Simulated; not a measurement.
Method: DFT PBE, scalar-relativistic, plane waves, PAW. Each cell gets a short relaxation within its symmetry: 420 eV, a coarse mesh through Γ, smearing of 0.2 eV, at most 16 steps to 0.08 eV/Å and 0.8 GPa. No spin polarisation. Energies are free energies per atom, good to about 0.1 eV/atom between metallic cells, end volumes are rough, and groups of ends are read at 0.1 Å.

Two trial cells of Nb2B4Pt, not yet relaxed:

Cell 1.

```cif
data_structure
_symmetry_space_group_name_H-M 'P-3m1'
_symmetry_Int_Tables_number 164
_cell_length_a 2.7856
_cell_length_b 2.7856
_cell_length_c 10.6901
_cell_angle_alpha 90.000
_cell_angle_beta 90.000
_cell_angle_gamma 120.000
_cell_volume 71.84
loop_
_atom_site_label
_atom_site_type_symbol
_atom_site_symmetry_multiplicity
_atom_site_Wyckoff_symbol
_atom_site_fract_x
_atom_site_fract_y
_atom_site_fract_z
_atom_site_occupancy
Nb1 Nb 2 c 0.00000 0.00000 0.24697 1
B1 B 2 d 0.33333 0.66667 0.37049 1
B2 B 2 d 0.66667 0.33333 0.87145 1
Pt1 Pt 1 b 0.00000 0.00000 0.50000 1
```

Cell 2.

```cif
data_structure
_symmetry_space_group_name_H-M 'R-3m:H'
_symmetry_Int_Tables_number 166
_cell_length_a 4.9335
_cell_length_b 4.9335
_cell_length_c 12.5317
_cell_angle_alpha 90.000
_cell_angle_beta 90.000
_cell_angle_gamma 120.000
_cell_volume 264.15
loop_
_atom_site_label
_atom_site_type_symbol
_atom_site_symmetry_multiplicity
_atom_site_Wyckoff_symbol
_atom_site_fract_x
_atom_site_fract_y
_atom_site_fract_z
_atom_site_occupancy
Nb1 Nb 6 c 0.66667 0.33333 0.18468 1
B1 B 3 a 0.00000 0.00000 0.00000 1
B2 B 9 e 0.50000 0.00000 0.00000 1
Pt1 Pt 3 b 0.33333 0.66667 0.16667 1
```

Task: Which is lower as given, and which after relaxing?

Result: As given, cell 2 is lower by 0.45 eV/atom. Relaxed, cell 1 is lower by 1.20 eV/atom, so the order turns round. Cell 1 goes from P-3m1 at 10.3 Å³/atom to P-3m1 at 10.9 Å³/atom and gains 2.00 eV/atom. Cell 2 goes from R-3m at 12.6 Å³/atom to R-3m at 12.0 Å³/atom and gains 0.36 eV/atom. The closest pair in cell 1 goes from Nb–B at 2.05 Å to B–B at 1.80 Å. The closest pair in cell 2 goes from Nb–B at 1.86 Å to Nb–B at 2.21 Å. At the end: counting B atoms around Nb and Pt (those within 1.25 times the shortest such distance or 1.15 times the sum of covalent radii), cell 1 has Nb 9, Pt 6 and cell 2 has Nb 4, Pt 6. Cell 1 holds B–B nets (shortest 1.80 Å); in cell 2 the shortest B–B distance is 2.46 Å.

Spin–orbit coupling, which can matter for Pt, is left out.

Cost: of two of the runs behind this (PBE cell relaxation; inputs of 7 atoms), the shorter took 25 s of wall time and the longer 36 s, on one thread of Arm Neoverse V1. Launch command: `dft run input.yaml --threads 1 --pin off --max-ram 2560MiB --backend cpu --events-out ev --progress --plain --runs-dir out`. The hosts were shared with other jobs. The program was a development build.
